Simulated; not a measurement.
## EuAs, one cell by several methods

```yaml
crystal:
  lattice:
    - [0.00000, 3.29382, 3.49342]
    - [3.29382, 0.00000, 3.49342]
    - [3.29382, 3.29382, 0.00000]
  atoms:
    - { symbol: Eu, position: [0.00000, 0.00000, 0.00000] }
    - { symbol: As, position: [0.25000, 0.25000, 0.25000] }
```

Atom numbers follow the list: Eu1, As2.

The cell was built from the zincblende type and relaxed in the same program; it needn't be a known or the stable phase. The listed cell was then made from it by scaling, straining or moving an atom.

Semilocal functionals without a Hubbard term describe localised f shells poorly; where the shell is localised, the real material differs.

The magnetic state is the one reached from the start moments; no search over orders was made, so it needn't be the ground state.

No spin–orbit coupling, which matters for the heavy atoms here.

Levels of theory: DFT, PBE, PAW with the program's default frozen-core files, scalar-relativistic; DFT, PBE, all-electron PAW with datasets made for the crystal, scalar-relativistic; DFT, PBE, all-electron LAPW, scalar-relativistic.

For PAW: a Γ-centred 9×9×9 k mesh, Fermi–Dirac smearing of 0.05 eV, cutoff 420 eV, spin-polarised from start moments Eu1 7 μB. The crystal-made all-electron datasets (AE datasets) take a cutoff of 280 eV at this cell. LAPW targets a basis error of 1 meV/atom. The runs share mesh, smearing and spin set-up. Plane-wave (PAW) pressures include the program's estimate of the Pulay term.

Stress and pressure are positive in compression.

The change that made this cell: z strained by +4 % at fixed volume.

| quantity | PAW | AE datasets | LAPW |
| --- | --- | --- | --- |
| pressure (GPa) | -0.05 | 0.00 | 0.01 |
| stress xx (GPa) | -0.19 | -0.13 | -0.13 |
| stress zz (GPa) | 0.21 | 0.28 | 0.28 |
| moment of the cell (μB) | 6.017 | 6.017 | 6.017 |

PAW's pressure differs from the LAPW value by -0.06 GPa.

Time and hardware: 3 timed runs behind this (inputs of 2 atoms) took 43 s to 2.7 min of wall time each, on one thread (processor not recorded). The program was a development build.
